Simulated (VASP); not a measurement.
# A VASP 6.6.1 single-point calculation on KH

INCAR

```
LREAL = .FALSE.
ISIF = 2
LWAVE = .FALSE.
NSW = 0
ISMEAR = 0
SIGMA = 0.01
IBRION = -1
EDIFF = 1E-7
PREC = Accurate
LASPH = .TRUE.
NBANDS = 18
ENCUT = 520
GGA = PS
LCHARG = .FALSE.
NELM = 120
ISYM = 3
```

KPOINTS

```
KPOINTS created by Atomic Simulation Environment
0
Gamma
6 6 4
0 0 0
```

POSCAR

```
K  H
 1.0000000000000000
     4.7372069432983244    0.0000000000287986    0.0000000000000000
    -2.3686034716741027    4.1025415558659786   -0.0000000000000000
    -0.0000000000000000   -0.0000000000000000    5.6235538971238617
 K   H
   2   2
Cartesian
 -0.0000000000166268  2.7350277039202520 -0.3514862707308585
  2.3686034716408488  1.3675138519745254  2.4602906778310722
 -0.0000000000166268  2.7350277039202520  2.4603189821523066
  2.3686034716408488  1.3675138519745254  5.2720959307142365
```

The recommended PBE PAW datasets give the neutral cell 20 valence electrons.

Command

```
mpirun -np 1 vasp_std
```

OSZICAR

```
N       E                     dE             d eps       ncg     rms          rms(c)
DAV:   1     0.121374936720E+03    0.12137E+03   -0.88194E+03   756   0.932E+02
DAV:   2    -0.140778869848E+01   -0.12278E+03   -0.12000E+03   844   0.276E+02
DAV:   3    -0.106468210698E+02   -0.92390E+01   -0.92067E+01  1406   0.552E+01
DAV:   4    -0.108564001565E+02   -0.20958E+00   -0.20950E+00  1016   0.809E+00
DAV:   5    -0.108638223973E+02   -0.74222E-02   -0.74218E-02  1158   0.941E-01
```

Standard output (part)

```
POSCAR found type information on POSCAR K H
 POSCAR found :  2 types and       4 ions
 LDA part: xc-table for (Slater+PW92), standard interpolation
 POSCAR, INCAR and KPOINTS ok, starting setup
 WAVECAR not read
 entering main loop
|                     _     ____    _    _    _____     _                     |
|                    | |   | |_) | | |  | | | |  __    | |                    |
|                    |_|   |  _ <  | |  | | | | |_ |   |_|                    |
|                     _    | |_) | | |__| | | |__| |    _                     |
|     internal error in CHECK_FULL_KPOINTS: KPOINTS_FULL not properly         |
|     initialised                                                             |
|     If you are not a developer, you should not encounter this problem.      |
|     Please submit a bug report.                                             |
```

VASP stopped with an error.

The run took about 8.8 s on one core of a shared host (Intel Xeon Platinum 8488C) and held 0.19 GiB at most.
